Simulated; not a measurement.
Notes on SiP

```yaml
crystal:
  lattice:
    - [3.02503, 0.00000, 0.00000]
    - [0.00000, 3.02503, 0.00000]
    - [0.00000, 0.00000, 3.02503]
  atoms:
    - { symbol: Si, position: [0.50000, 0.50000, 0.50000] }
    - { symbol: P, position: [0.00000, 0.00000, 0.00000] }
```

Method: PBE, no spin polarisation; PAW, plane waves to 420 eV, 11×11×11 Γ-centred mesh, fermi-dirac occupations (width 0.1 eV), atoms fixed.

- Charges: Bader charges in e: Si +0.62, P -0.62. In the mean Si gives up most and P takes most.
- Formation energy: 0.51 eV an atom against the elements' usual phases (free molecules for gases, crystals otherwise, with no correction for O₂ or N₂), so at this geometry it isn't bound against them. Relaxing would lower it.
- Electronic structure: It is a metal, with about 0.81 states/eV a cell as the mean within 0.25 eV of the Fermi level, mostly P p (51 %) and Si p (29 %).
- Stress: The pressure is 3.0 GPa (compression positive), so with the atoms held at these fractions the cell would first expand.

Origin: a known structure type with other elements, at an estimated volume, so it need not be a known compound.

Run time: the run behind this (2 atoms in its input) took 20 s of wall time on one thread (processor not recorded). The program was a development build.
